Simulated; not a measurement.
Structure search for GdAl2N3

Computed with DFT PBE, scalar-relativistic, plane waves, PAW. Settings: cutoff 420 eV, Γ-centred meshes spaced at most about 0.3 Å⁻¹, and about 0.25 Å⁻¹ or finer for metals (2π included), Gaussian smearing. Spin is collinear.

Formation energies are uncorrected and refer to the elements' standard structures at the same level (N₂ as a molecule).

Temperature and zero-point effects are left out. Larger cells and other orderings weren't all tried, so the list isn't exhaustive. The k mesh leaves some 4 meV/atom of noise in the energy of each metallic cell. The zero gap of P4mm, P4/mmm may come from the functional, which often closes small gaps. The 4f shell of Gd is treated without a Hubbard U, which places its levels poorly. The magnetic state reached may not be the lowest.

Invented guesses were relaxed alike, and ends that match in structure, energy and magnetic state were merged. ΔE counts from the first row. Coordination counts N atoms around Al and Gd (those within 1.25 times the shortest such distance or 1.15 times the sum of covalent radii, 1.27 where that leaves under three; a plus sign parts nearer from farther groups). The ends were matched against large subsets of the Crystallography Open Database and the Materials Project, so a missing match doesn't prove that a structure is unreported.

```tsv
#	reached from	type and space group	atoms	Å³/atom	coordination	ΔE (meV/atom)	gap on mesh (eV)	moments	in databases
1	EuAl2Ag3 type (P6/mmm)	P6/mmm (No. 191)	6	11.0	Gd 12, Al 6	0	0.00	parallel, 6.8 μB	no match
2	Er2GeRh3 type (R-3m)	R-3m (No. 166)	6	18.1	Gd 6, Al 3	8	0.00	parallel, 6.8 μB	no match
3	random cell	P4mm (No. 99)	6	15.6	Gd 4+1, Al 1+2	84	0.00	parallel, 6.7 μB, with smaller opposite ones on N	no match
4	random cell	P4/mmm (No. 123)	6	36.0	Gd 2, Al 2	1034	0.00	parallel, 6.1 μB	no match
```

The lowest: Space group P6/mmm (No. 191), hexagonal, a = 5.310 Å, c = 2.713 Å. Gd is surrounded by 2 Gd at 2.71 Å, 12 N at 2.98 Å and 6 Al at 3.07 Å; Al has 6 N at 2.05 Å, 2 Al at 2.71 Å, 3 Al at 3.07 Å and 3 Gd at 3.07 Å; around N lie 4 Al at 2.05 Å, 6 N at 2.66–2.71 Å and 4 Gd at 2.98 Å. Its energy over the elements is −0.31 eV/atom. It lies below the elements, which doesn't yet make it stable against other compounds or structures. An observed structure of this formula, if there is one, may be missing.

```cif
data_structure
_symmetry_space_group_name_H-M 'P6/mmm'
_symmetry_Int_Tables_number 191
_cell_length_a 5.3102
_cell_length_b 5.3102
_cell_length_c 2.7126
_cell_angle_alpha 90.000
_cell_angle_beta 90.000
_cell_angle_gamma 120.000
_cell_volume 66.24
loop_
_atom_site_label
_atom_site_type_symbol
_atom_site_symmetry_multiplicity
_atom_site_Wyckoff_symbol
_atom_site_fract_x
_atom_site_fract_y
_atom_site_fract_z
_atom_site_occupancy
Gd1 Gd 1 a 0.00000 0.00000 0.00000 1
Al1 Al 2 c 0.66667 0.33333 0.00000 1
N1 N 3 g 0.50000 0.50000 0.50000 1
```

The second: Space group R-3m (No. 166), trigonal, a = 5.772 Å, c = 11.299 Å. Gd has 6 N at 2.51 Å and 2 Al at 2.63 Å; Al is surrounded by 3 N at 1.83 Å and 1 Gd at 2.63 Å; N has 2 Al at 1.83 Å and 2 Gd at 2.51 Å. Counting N atoms around Al and Gd, the first has Gd 12, Al 6 and the second has Gd 6, Al 3. Cells relaxed within their symmetry can be saddle points.

Space group R-3m:H (No. 166). a = 5.772 Å, b = 5.772 Å, c = 11.299 Å, α = 90.00°, β = 90.00°, γ = 120.00°
```csv
atom,site,symmetry,x,y,z
Gd,3a,-3m,0.0000,0.0000,0.0000
Al,6c,3m,0.3333,0.6667,0.4335
N,9d,.2/m,0.1667,0.3333,0.8333
```

Some structure types and database cells were kept out of the candidates from the start, so a known form may be missing.
